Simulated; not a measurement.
**N started in the widest void in rocksalt PbS, 65 atoms, charge 0**

Level of theory: DFT, PBEsol, PAW, plane waves.

Input file:

```yaml
crystal:
  lattice:
    - [11.800000, 0.000000, 0.000000]
    - [0.000000, 11.800000, 0.000000]
    - [0.000000, 0.000000, 11.800000]
  atoms:
    - { symbol: S, position: [0.246898, 0.002367, 0.999779] }
    - { symbol: S, position: [0.247771, 0.998737, 0.500532] }
    - { symbol: S, position: [0.250803, 0.498987, 0.000134] }
    - { symbol: S, position: [0.249933, 0.498606, 0.499585], spin: 0.111 }
    - { symbol: S, position: [0.748553, 0.998315, 0.999616] }
    - { symbol: S, position: [0.750495, 0.998497, 0.499106] }
    - { symbol: S, position: [0.747860, 0.500904, 0.001377] }
    - { symbol: S, position: [0.750393, 0.499710, 0.498163] }
    - { symbol: S, position: [0.999363, 0.251373, 0.000048] }
    - { symbol: S, position: [0.000240, 0.248849, 0.496718] }
    - { symbol: S, position: [0.999128, 0.749442, 0.999869] }
    - { symbol: S, position: [0.999503, 0.747602, 0.501358] }
    - { symbol: S, position: [0.499485, 0.247994, 0.000175] }
    - { symbol: S, position: [0.500027, 0.250337, 0.500420], spin: 0.111 }
    - { symbol: S, position: [0.501919, 0.749563, 0.999970] }
    - { symbol: S, position: [0.501525, 0.750289, 0.501806] }
    - { symbol: S, position: [0.999286, 0.001427, 0.248806] }
    - { symbol: S, position: [0.998550, 0.999763, 0.748772] }
    - { symbol: S, position: [0.999957, 0.498865, 0.250242] }
    - { symbol: S, position: [0.000497, 0.498722, 0.747227] }
    - { symbol: S, position: [0.495991, 0.000477, 0.253226] }
    - { symbol: S, position: [0.498730, 0.998990, 0.753314] }
    - { symbol: S, position: [0.498156, 0.500894, 0.251648], spin: 0.111 }
    - { symbol: S, position: [0.502141, 0.496410, 0.747620] }
    - { symbol: S, position: [0.251438, 0.248283, 0.250350], spin: 0.111 }
    - { symbol: S, position: [0.248670, 0.252006, 0.748024] }
    - { symbol: S, position: [0.252946, 0.748895, 0.250686] }
    - { symbol: S, position: [0.251244, 0.747945, 0.750772] }
    - { symbol: S, position: [0.751196, 0.246420, 0.249273] }
    - { symbol: S, position: [0.749497, 0.249037, 0.752562] }
    - { symbol: S, position: [0.752105, 0.747775, 0.250994] }
    - { symbol: S, position: [0.750116, 0.747234, 0.748295] }
    - { symbol: Pb, position: [0.998883, 0.999822, 0.000238] }
    - { symbol: Pb, position: [0.001632, 0.998523, 0.503494] }
    - { symbol: Pb, position: [0.998858, 0.500243, 0.999860] }
    - { symbol: Pb, position: [0.999071, 0.496552, 0.498214] }
    - { symbol: Pb, position: [0.499643, 0.001086, 0.996831] }
    - { symbol: Pb, position: [0.498279, 0.003580, 0.499595] }
    - { symbol: Pb, position: [0.498192, 0.498114, 0.999052] }
    - { symbol: Pb, position: [0.499162, 0.501071, 0.502542], spin: 0.111 }
    - { symbol: Pb, position: [0.249989, 0.250273, 0.998611] }
    - { symbol: Pb, position: [0.250927, 0.250242, 0.500691], spin: 0.111 }
    - { symbol: Pb, position: [0.249139, 0.751057, 0.999120] }
    - { symbol: Pb, position: [0.250152, 0.747960, 0.498052] }
    - { symbol: Pb, position: [0.750676, 0.249087, 0.001371] }
    - { symbol: Pb, position: [0.749140, 0.248315, 0.497448] }
    - { symbol: Pb, position: [0.753080, 0.749424, 0.000691] }
    - { symbol: Pb, position: [0.751865, 0.747661, 0.500209] }
    - { symbol: Pb, position: [0.248615, 0.998588, 0.248650] }
    - { symbol: Pb, position: [0.250282, 0.999635, 0.748567] }
    - { symbol: Pb, position: [0.249650, 0.497450, 0.248292], spin: 0.111 }
    - { symbol: Pb, position: [0.249824, 0.500546, 0.752685] }
    - { symbol: Pb, position: [0.751452, 0.999689, 0.249839] }
    - { symbol: Pb, position: [0.748490, 0.002832, 0.750655] }
    - { symbol: Pb, position: [0.749852, 0.501450, 0.246046] }
    - { symbol: Pb, position: [0.751175, 0.501802, 0.749295] }
    - { symbol: Pb, position: [0.001695, 0.251791, 0.248402] }
    - { symbol: Pb, position: [0.003269, 0.250658, 0.750279] }
    - { symbol: Pb, position: [0.001818, 0.747409, 0.250459] }
    - { symbol: Pb, position: [0.000289, 0.747604, 0.749055] }
    - { symbol: Pb, position: [0.498696, 0.250591, 0.249730], spin: 0.111 }
    - { symbol: Pb, position: [0.502305, 0.247056, 0.748138] }
    - { symbol: Pb, position: [0.497624, 0.751737, 0.248391] }
    - { symbol: Pb, position: [0.497651, 0.748853, 0.747372] }
    - { symbol: N, position: [0.374902, 0.375421, 0.374020], spin: 0.111 }
  symmetry: { detect: false }
kpoints:
  mp_grid: { grid: [1, 1, 1], shift: [0.25, 0.25, 0.25] }
hamiltonian:
  xc: pbesol
magnetization:
  spin_polarized: true
scf:
  occupations: { method: fermi_dirac, width: 0.01 }
relax:
  f_tol: 0.03
  max_steps: 80
  escape_saddle: false
  adjacent_minimum: "off"
output:
  forces: true
  eigenvalues: true
  populations: true
```

Started with:

```sh
dft run in.yaml --threads 8 --pin off --max-ram 118750MiB --runs-dir r --events-out ev --progress --plain --backend cuda --devices 0, --max-vram 170GiB
```

Output (machine lines and repeated set-up lines are left out; […] marks rows cut from tables):

```
Pseudopotentials: kind: paw
Functional definition: PBEsol
  exchange = pbesol_x
  correlation = pbesol_c
Crystal: 65 atoms, lattice volume = 1643.032 Å³
Basis set: ecut = 420 eV, 31967 PW (Γ), exchange–correlation on 160×160×160 points (8 copies of the dense FFT grid, shifted against one another)
Bands: 388, of which v1, the nominal top of the filled ones, is band 323 counted from 1 (322 counted from 0)
Symmetry: 1 space group operations
k-points: 1
Non-local potential: S, projectors of the file, l = 0: 2, l = 1: 2, l = 2: 2
Non-local potential: Pb, projectors of the file, l = 0: 2, l = 1: 2, l = 2: 2, l = 3: 2
[…]
Initial density: superposition of atomic densities (chi_scale 0.1, normalization cell, long waves kept (reshape's long-wave potential 0.18 eV rms))
Starting moments: Σ|m| = 0.999 μB on 9 of 65 sites
Initial wavefunctions: pseudopotential atomic-orbital guess
Functional: x = pbesol(κ = 0.804, μ = 0.12345679012345678), c = pbesol(β = 0.046)
SCF iter   1: F=—  HF=-404895.374036 eV  |F-HF|=—  |Δ(HF+E_count)|=         —  Δρ=1.81e-2 (↑1.75e-2 ↓1.81e-2)  dr2=4.43e1  dr2_m=3.71e-1  M=1.834 μB ∫|m|=1.839 μB  β_m=0.30  ethr=3.10e-3  ⟨swp⟩=6.0  Hψ=2884  notcnv=0  defer=44
[…]
spin=Collinear: Kerker preconditioning applied to the charge; magnetization (m = ρ↑ − ρ↓) channel mixes plain (no charge-response kernel on spin).
SCF iter   2: F=—  HF=-404888.817054 eV  |F-HF|=—  |Δ(HF+E_count)|=    6.56e0  Δρ=1.38e-2 (↑1.38e-2 ↓1.31e-2)  dr2=2.14e1  dr2_m=6.63e-1  M=2.997 μB ∫|m|=3.009 μB  β_m=0.30  ethr=3.10e-3  ⟨swp⟩=1.0  Hψ=894  notcnv=0  defer=100
[…]
spin=Collinear: Resta preconditioning applied to the charge; magnetization (m = ρ↑ − ρ↓) channel mixes plain (no charge-response kernel on spin).
[…]
Mixer restart at iter 7: flushing history
spin-set hold released at iteration 7 (site moments contracting): the magnetisation degrees of freedom join the quasi-Newton model from the next iteration; the mixer history was flushed
[…]
SCF 1 converged in 12 iterations: F = -404883.428085 eV  dr2 = 8.28e-6
[…]
relax step   1: F+E_penalty+E_count = -404883.42808500 eV  Δ(F+E_penalty+E_count) = +0.000e0 eV  max|allowed force component| = 5.026e-1 eV/Å  Δτ_max = 0.0000 Å  (12 SCF iters, dr2 threshold 2.25e-5 eV, accepted)
Initial density: handed on by an earlier stage of this run
Starting moments: Σ|m| = 0.999 μB on 9 of 65 sites; this step starts from the density that it was given
Initial wavefunctions: those handed on with the density
[…]
spin=Collinear: Resta preconditioning applied to the charge; magnetization (m = ρ↑ − ρ↓) channel mixes plain (no charge-response kernel on spin).
[…]
relax step   2: F+E_penalty+E_count = -404883.75269375 eV  Δ(F+E_penalty+E_count) = -3.246e-1 eV  max|allowed force component| = 2.324e-1 eV/Å  Δτ_max = 0.1996 Å  (7 SCF iters, dr2 threshold 1.58e-5 eV, accepted)
[…]
spin=Collinear: Resta preconditioning applied to the charge; magnetization (m = ρ↑ − ρ↓) channel mixes plain (no charge-response kernel on spin).
relax step   3: F+E_penalty+E_count = -404883.85432284 eV  Δ(F+E_penalty+E_count) = -1.016e-1 eV  max|allowed force component| = 9.219e-2 eV/Å  Δτ_max = 0.0718 Å  (7 SCF iters, dr2 threshold 3.38e-6 eV, accepted)
[…]
spin=Collinear: Resta preconditioning applied to the charge; magnetization (m = ρ↑ − ρ↓) channel mixes plain (no charge-response kernel on spin).
relax step   4: F+E_penalty+E_count = -404883.87118711 eV  Δ(F+E_penalty+E_count) = -1.686e-2 eV  max|allowed force component| = 4.219e-2 eV/Å  Δτ_max = 0.0288 Å  (7 SCF iters, dr2 threshold 1.34e-6 eV, accepted)
[…]
spin=Collinear: Resta preconditioning applied to the charge; magnetization (m = ρ↑ − ρ↓) channel mixes plain (no charge-response kernel on spin).
[…]
SCF 5 converged in 9 iterations: F = -404883.875423 eV  dr2 = 3.78e-9
[…]
relax step   5: F+E_penalty+E_count = -404883.87542269 eV  Δ(F+E_penalty+E_count) = -4.236e-3 eV  max|allowed force component| = 5.192e-2 eV/Å  Δτ_max = 0.0705 Å  (9 SCF iters, accepted)
[…]
preconditioner: auto → Resta (q_TF=auto, 2.335 Å⁻¹)  ε∞=3.8  [insulator: Δε(μ)=0.404 eV  Ē_g=13.894 eV  σ=0.010 eV  W_gap=1.00  n_scr=364 (ndim 8)  ℏωp=23.3 eV  f_vac=0.000  D(μ)=0.00/eV (n_scr^D=0)  ε∞_Penn≈3.8]
spin=Collinear: Resta preconditioning applied to the charge; magnetization (m = ρ↑ − ρ↓) channel mixes plain (no charge-response kernel on spin).
[…]
SCF iter   7: F=—  HF=-404883.878812 eV  |F-HF|=—  |Δ(HF+E_count)|=   2.21e-7  Δρ=1.14e-6 (↑7.38e-7 ↓1.14e-6)  dr2=1.00e-7  dr2_m=6.78e-9  M=3.000 μB ∫|m|=3.169 μB  β_m=0.81  ethr=1.55e-11  ⟨swp⟩=10.5  Hψ=3625  notcnv=0
SCF iter   8: F=-404883.878812 eV  HF=-404883.878812 eV  |F-HF|=6.52e-9  |Δ(HF+E_count)|=   1.26e-8  Δρ=3.55e-7 (↑3.01e-7 ↓3.55e-7)  dr2=1.06e-8  dr2_m=8.67e-10  M=3.000 μB ∫|m|=3.169 μB  ethr=1.55e-11  ⟨swp⟩=3.0  Hψ=2074  notcnv=0
SCF 6 converged in 8 iterations: F = -404883.878812 eV  dr2 = 1.06e-8
  greatest PAW one-centre occupation: 0.982 electrons in one spin orbital (limit 2), on the Pb atom at site 35 (counted from 0), in its partial waves of l = 2
relax step   6: F+E_penalty+E_count = -404883.87881190 eV  Δ(F+E_penalty+E_count) = -3.389e-3 eV  max|allowed force component| = 1.785e-2 eV/Å  Δτ_max = 0.0232 Å  (8 SCF iters, accepted)
SCF converged after 8 iterations
Magnetization: 3.0000 μB (324.0000 up, 321.0000 down)
Absolute magnetization: 3.1324 μB (∫|ρ↑−ρ↓|, with the PAW one-centre terms)
Spin contamination: 0.0237 ħ² per cell (⟨S²⟩ above its minimum at these occupations)
Per-site moments (μB) at R_I (Å): [(0.0004918799124728728, 1.2097630762122262), (0.044419416464053986, 1.2140862246083204), (0.04493067279753929, 1.2131038580613027), (0.13342710919956563, 1.1362137126882739), (0.0016984563371491728, 1.2161433149331302), (0.0035691600419682687, 1.210000923381238), (0.003591366936776845, 1.2110153515845503), (0.06117284596468397, 1.2102621081630736), (0.00049956418
Free energy (F): -404883.878812 eV
Harris-Foulkes:  -404883.878812 eV  (|F-HF|=6.52e-9)
Internal energy: -404883.878812 eV  (E = F + TS)
E sigma→0 (E₀):  -404883.878812 eV
Fermi energy:    8.333441 eV
--- Per-component energies (eV) ---
  E_band       = -1672.908682
  E_kinetic    = 12721.105775
  E_local      = -38959.721513  (includes V_loc(G=0)·N_el)
  E_nonlocal   = 12237.237723
  E_hartree    = 15124.971096
  E_xc         = -10156.609889
  E_vxc        = -7130.120957  (∫ρ·V_xc dr)
  E_paw        = -346928.187650  (= ΣΔE_a)
  E_vpaw       = -10791.352882  (= ΣTr[D̂ρ^β])
  E_aug_tail   = 0.001640  (compensation charges beyond the density's cutoff)
  E_ewald      = -48926.674202
  E_core_change = 3.998208  (= ΣΔE_core)
  E_smearing   = -0.000000  (= −TS)
  E_closure    = -0.000000  (closes the sum)
  Σ components = -404883.878812   (vs F -404883.878812, Δ=0.00e0)
--- Forces (eV/Å), atoms counted from 1 ---
  atom   1  S      0.00415340    -0.00128677    -0.00215446
  atom   2  S      0.00108416    -0.00593756    -0.00090087
  atom   3  S      0.00151955     0.00203618    -0.00869083
  atom   4  S     -0.00515749    -0.00244057    -0.00310735
  atom   5  S      0.00196834     0.00154677     0.00209505
  atom   6  S      0.00352988    -0.00406845     0.00180776
  atom   7  S     -0.00037436     0.00154300    -0.00493955
  atom   8  S     -0.01002130    -0.00007614    -0.00274992
  atom   9  S     -0.00163299     0.00064443    -0.00107775
  atom  10  S     -0.00494332     0.00066183     0.00185411
  atom  11  S     -0.00090834     0.00247021    -0.00223576
  atom  12  S     -0.00550877     0.00249799    -0.00069628
  atom  13  S      0.00381645     0.00047008    -0.00810594
  atom  14  S     -0.00138976    -0.00291774    -0.00432310
  atom  15  S      0.00185180     0.00146328    -0.00557387
  atom  16  S     -0.00167970    -0.00934981    -0.00583805
  atom  17  S     -0.00033303    -0.00106357     0.00502710
  atom  18  S      0.00087185     0.00127476     0.00208298
  atom  19  S     -0.00849377     0.00046373     0.00217349
  atom  20  S     -0.00328144     0.00200654    -0.00010914
  atom  21  S      0.00485516    -0.00933338    -0.00388066
  atom  22  S      0.00410666    -0.00339559    -0.00159228
  atom  23  S     -0.00125820    -0.00262206    -0.00502198
  atom  24  S     -0.00117073    -0.00099821    -0.00944435
  atom  25  S      0.00362266     0.00367378     0.00374786
  atom  26  S      0.00539351     0.00220291     0.00440274
[…]
  atom  41  Pb     0.00090034     0.00049927     0.00302297
  atom  42  Pb     0.00558329     0.00468488    -0.00668581
  atom  43  Pb    -0.00805512    -0.00248608    -0.00237486
  atom  44  Pb     0.00666453     0.00591493     0.00648960
  atom  45  Pb    -0.00463576    -0.00378124    -0.00548082
  atom  46  Pb     0.00327765     0.00204786     0.00526964
  atom  47  Pb     0.00789321    -0.00074120     0.00038743
  atom  48  Pb     0.00192736     0.00163438    -0.00249061
  atom  49  Pb    -0.00056596     0.00271970     0.00303083
  atom  50  Pb    -0.00229179    -0.00836297    -0.00094827
  atom  51  Pb     0.00350469    -0.00762771     0.00539973
  atom  52  Pb     0.00095521     0.00382904     0.00891122
  atom  53  Pb    -0.00335734    -0.01031910    -0.00496050
  atom  54  Pb    -0.00275992    -0.00300398     0.00085503
  atom  55  Pb     0.01085880    -0.00036158     0.00239936
  atom  56  Pb     0.00402772    -0.00842410     0.00581236
  atom  57  Pb     0.00279694     0.00469061    -0.00078256
  atom  58  Pb    -0.00990005    -0.00453519    -0.00183661
  atom  59  Pb    -0.00188004    -0.00517219    -0.00606853
  atom  60  Pb     0.00238581     0.00014183     0.00896735
  atom  61  Pb    -0.00926741     0.00568900     0.00650905
  atom  62  Pb    -0.00084444    -0.00071007     0.00845575
  atom  63  Pb     0.00535133     0.00779245     0.00933324
  atom  64  Pb    -0.00424357     0.00563642     0.00395346
  atom  65  N     -0.01310145    -0.01424106    -0.01269994
  max |Σ_I F_I| component: 6.29e-6 eV/Å
--- Band table (eV) ---
  k-point 0 ↑: bands = ["-8.5230", "-8.3183", "-8.3182", "-8.3097", "-8.2878", "-8.2873", "-8.2832", "-8.2770", "-8.2756", "-8.2754", "-8.2606", "-8.2574", "-8.2572", "-8.2540", "-8.2485", "-8.2483", "-8.2348", "-8.2345", "-8.2319", "-8.2317", "-8.2297", "-8.2295", "-8.2218", "-8.2217", "-8.2116", "-8.2055", "-8.2053", "-8.2005", "-8.2004", "-8.1997", "-8.1988", "-8.1987", "-8.1956", "-8.1940", "- …
  k-point 0 ↓: bands = ["-8.3188", "-8.3143", "-8.3142", "-8.3073", "-8.2827", "-8.2823", "-8.2802", "-8.2724", "-8.2721", "-8.2718", "-8.2571", "-8.2541", "-8.2539", "-8.2488", "-8.2438", "-8.2436", "-8.2306", "-8.2303", "-8.2286", "-8.2278", "-8.2265", "-8.2263", "-8.2161", "-8.2160", "-8.2074", "-8.2013", "-8.2011", "-8.1980", "-8.1980", "-8.1978", "-8.1969", "-8.1968", "-8.1939", "-8.1891", "- …
--- Relaxed structure (6 steps of the walk, 6 accepted, 0 SCFs on fresh bases) ---
  F+E_penalty+E_count = -404883.87881190 eV   max|allowed force component| = 1.785e-2 eV/Å
  atoms:
    - { symbol: S, position: [0.24932439895734865, -0.0032901927176393966, 0.9970182208162595] }
    - { symbol: S, position: [0.2515559564496713, 1.0041785248316688, 0.4966423210099533] }
    - { symbol: S, position: [0.2516573121638824, 0.4962952853851409, 0.004540138560256879] }
    - { symbol: S, position: [0.23806756784847663, 0.511022945775024, 0.5113889706180604] }
    - { symbol: S, position: [0.7490698550386256, 0.9996646363573255, 0.9998895928765135] }
    - { symbol: S, position: [0.7515177673403923, 0.9973035451005217, 0.49972162594211167] }
    - { symbol: S, position: [0.7516505963787634, 0.4995015180241376, -0.00239370002048605] }
    - { symbol: S, position: [0.7468258989423384, 0.4972161322878591, 0.4975548935174773] }
    - { symbol: S, position: [0.9971656477257987, 0.24895496294922134, -0.003032581628236771] }
    - { symbol: S, position: [0.00459615263159396, 0.2511652290477001, 0.4965707070299185] }
    - { symbol: S, position: [1.000223353253978, 0.7486425790907785, 1.0000713546760478] }
    - { symbol: S, position: [0.9978553083476921, 0.7511252475391113, 0.4998931046114008] }
    - { symbol: S, position: [0.49672141656447605, 0.25121118769363715, 0.004568833705830515] }
    - { symbol: S, position: [0.5114355988310859, 0.23753771971228244, 0.5114479528126702] }
    - { symbol: S, position: [0.5000242685680414, 0.7511747015725299, 0.9976962463617759] }
    - { symbol: S, position: [0.4977907957204692, 0.7463302509379978, 0.497689766773651] }
    - { symbol: S, position: [0.997051675392295, -0.003246950093669063, 0.24909566166359906] }
    - { symbol: S, position: [1.0000979606878186, 0.999675783748006, 0.7488404720240818] }
    - { symbol: S, position: [1.004719015767297, 0.4963592401372639, 0.25141785921827453] }
    - { symbol: S, position: [-0.002257900726482189, 0.499491111987836, 0.7514163115427775] }
    - { symbol: S, position: [0.4966061996238896, 0.004356365097478063, 0.25161359477267065] }
    - { symbol: S, position: [0.49988959897064844, 0.9972981199092373, 0.7515596669968426] }
    - { symbol: S, position: [0.511565272363487, 0.5112164391442844, 0.2378200596206238] }
    - { symbol: S, position: [0.4976963093347292, 0.49724381329584894, 0.7465895443713554] }
    - { symbol: S, position: [0.23965132478101067, 0.23916325267825927, 0.23954430208204605] }
    - { symbol: S, position: [0.25230903085362544, 0.2520093607448299, 0.744892965847377] }
    - { symbol: S, position: [0.25277268508066586, 0.7444873668708434, 0.25248030907560404] }
    - { symbol: S, position: [0.24903483666834386, 0.7518220089739109, 0.7523038940697502] }
    - { symbol: S, position: [0.7449880723122385, 0.2518374119531143, 0.25242584490949593] }
    - { symbol: S, position: [0.7521385090686229, 0.24827824479949326, 0.7522295843242872] }
    - { symbol: S, position: [0.7526027306068022, 0.7516337330090244, 0.24876240632240945] }
    - { symbol: S, position: [0.7491712402946937, 0.7484110542670546, 0.7489218381486231] }
    - { symbol: Pb, position: [0.9989138290462597, 0.9984847763017268, -0.0013182668729878626] }
    - { symbol: Pb, position: [0.0011862069019772784, 1.0007573717328753, 0.4989405544911293] }
    - { symbol: Pb, position: [1.0011222814333458, 0.4986301284331222, 1.0008831363519421] }
    - { symbol: Pb, position: [0.9973540464667155, 0.5005153195847222, 0.5007473020761462] }
    - { symbol: Pb, position: [0.49917941828127493, 0.0005766295580806308, 1.0008162633372872] }
    - { symbol: Pb, position: [0.5010086957784384, -0.003106898712294977, 0.5006042341214002] }
    - { symbol: Pb, position: [0.5009525374294224, 0.5005174997263769, 0.997126772794449] }
    - { symbol: Pb, position: [0.4981851489958259, 0.49770073869401227, 0.4978679200539322] }
    - { symbol: Pb, position: [0.24769190201535835, 0.24720687044585968, 0.9972973793999383] }
    - { symbol: Pb, position: [0.25490338851322886, 0.25441864202257203, 0.49449373869822694] }
    - { symbol: Pb, position: [0.25013320415353013, 0.7481984201969712, 1.0006264254983819] }
    - { symbol: Pb, position: [0.24790485599069623, 0.7528542239189748, 0.500597028541073] }
    - { symbol: Pb, position: [0.7487256067771016, 0.2497341540943727, 0.0008218381830747435] }
    - { symbol: Pb, position: [0.7533488529076106, 0.24758416797767957, 0.5007422811431487] }
    - { symbol: Pb, position: [0.7498768874218026, 0.7495969037960325, -0.0011104090034845956] }
    - { symbol: Pb, position: [0.7491052453929771, 0.7487309328889752, 0.4984136582400788] }
    - { symbol: Pb, position: [0.24764886536296737, 0.9970491097790327, 0.2473477856279371] }
    - { symbol: Pb, position: [0.2501743618069626, 1.000692486015025, 0.748352057888692] }
    - { symbol: Pb, position: [0.25478289189365494, 0.4943824501280175, 0.25451594346689826] }
    - { symbol: Pb, position: [0.2480292140471466, 0.5005189798726166, 0.7530047725255025] }
    - { symbol: Pb, position: [0.7486427404107149, 1.0007316432517652, 0.2499631733489112] }
    - { symbol: Pb, position: [0.7500959650751379, -0.0011388509553857424, 0.7497944586440984] }
    - { symbol: Pb, position: [0.7532342805965194, 0.5006392430757798, 0.24774452838426128] }
    - { symbol: Pb, position: [0.7491009034684903, 0.49842806341126406, 0.7488255122048942] }
    - { symbol: Pb, position: [-0.002458039747529204, 0.2471384054662303, 0.24747246926331481] }
    - { symbol: Pb, position: [0.0012001782047231237, 0.24976793095096578, 0.7484039337039494] }
    - { symbol: Pb, position: [0.0009304278509072556, 0.7482448656491698, 0.24985565721977754] }
    - { symbol: Pb, position: [-0.0008718519263158205, 0.7495815958311928, 0.7495695888477648] }
    - { symbol: Pb, position: [0.4948683223836227, 0.2543003960834988, 0.2544976481143003] }
    - { symbol: Pb, position: [0.5011126604270156, 0.24757014521535894, 0.7530502845198428] }
    - { symbol: Pb, position: [0.5008753275224362, 0.7528291236093364, 0.24755383423900207] }
    - { symbol: Pb, position: [0.498704302416292, 0.7486013369837173, 0.7487278653612804] }
    - { symbol: N, position: [0.3815118868593706, 0.3810295648622452, 0.3809498669328148] }
--- Löwdin populations: 65 sites ---
  site symbol       q [e]    m [muB]
     0      S      6.4147     0.0007
     1      S      6.4095     0.0503
[…]
    63     Pb     13.5214    -0.0009
    64      N      5.5061     1.4390
  spilling = 0.003205 (of n_electrons = 645.000000)
```

Absolute energies hang on the potentials; compare differences alone.

One k point and one spin start were run, so the state needn't be the lowest, and an added charge can sit in a band of the host.

Time: 7.3 s of wall time on one NVIDIA GB200 with 8 processor threads, on a host shared with other runs; peak host memory 2.2 GiB.
